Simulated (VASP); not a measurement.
# SiO: screened Coulomb integrals of an active space by constrained RPA: how much room the molecule needs

SiO, molecule in box, 2 atoms in the cell. PBE, constrained RPA for the effective Coulomb interaction; PAW potentials O_GW, Si_GW (PBE set).

| Room added around the molecule (Å) | Empty bands asked for | Screened Coulomb integral, mean over all pairs of target states (eV) | Bare Coulomb integral, mean over all pairs (eV) |
|---|---|---|---|
| 7 | 142 | 7.84 | 9.47 |
| 9 | 282 | 7.83 | 9.24 |
| 11 | 493 | 7.81 | 9.15 |

Limits: rows 2, 3: bands 6 and 7 have equal energies, and equal levels are mixed arbitrarily, so single integrals with them aren't fixed.

## Input of the first row

INCAR.step1:
```
SYSTEM = SiO
ENCUT = 420
PREC = Accurate
ISMEAR = -1
SIGMA = 0.02
LASPH = .TRUE.
EDIFF = 1E-7
GGA = PE
ALGO = Normal
NELM = 150
LWAVE = .TRUE.
LCHARG = .FALSE.
```

INCAR.step2, as INCAR.step1 but for:
```
- NELM = 150
+ NELM = 40
+ NELMIN = 12
+ NBANDS = 147
+ LOPTICS = .TRUE.
```

INCAR.step3:
```
SYSTEM = SiO
ENCUT = 420
PREC = Accurate
ISMEAR = -1
SIGMA = 0.02
LASPH = .TRUE.
GGA = PE
ALGO = CRPA
NBANDS = 152
ENCUTGW = 80
PRECFOCK = Fast
LOCALIZED_BASIS = BLOCH
LWAVE = .FALSE.
LCHARG = .FALSE.
NCRPA_BANDS = 5 6 7
NTARGET_STATES = 5 6 7
```

KPOINTS:
```
k-points
0
Gamma
  1 1 1
```

POSCAR:
```
SiO
1.0
    8.2800000000      0.0000000000      0.0000000000
    0.0000000000      7.4600000000      0.0000000000
    0.0000000000      0.0000000000      7.6500000000
O Si
1 1
Direct
    0.4226207700      0.5310321700      0.4576470600
    0.5773792300      0.4689678300      0.5423529400
```

Commands (each step's output is kept before the next begins):
```
cat potpaw_PBE.64/O_GW/POTCAR potpaw_PBE.64/Si_GW/POTCAR > POTCAR
cp INCAR.step1 INCAR
mpirun -np 8 vasp_std > vasp.out
cp INCAR.step2 INCAR
mpirun -np 8 vasp_std > vasp.out
cp INCAR.step3 INCAR
mpirun -np 8 vasp_std > vasp.out
```

VASP 6.6.1 took 8.9 s on 8 cores (AMD EPYC 9R45 (Zen 5)), a shared host.
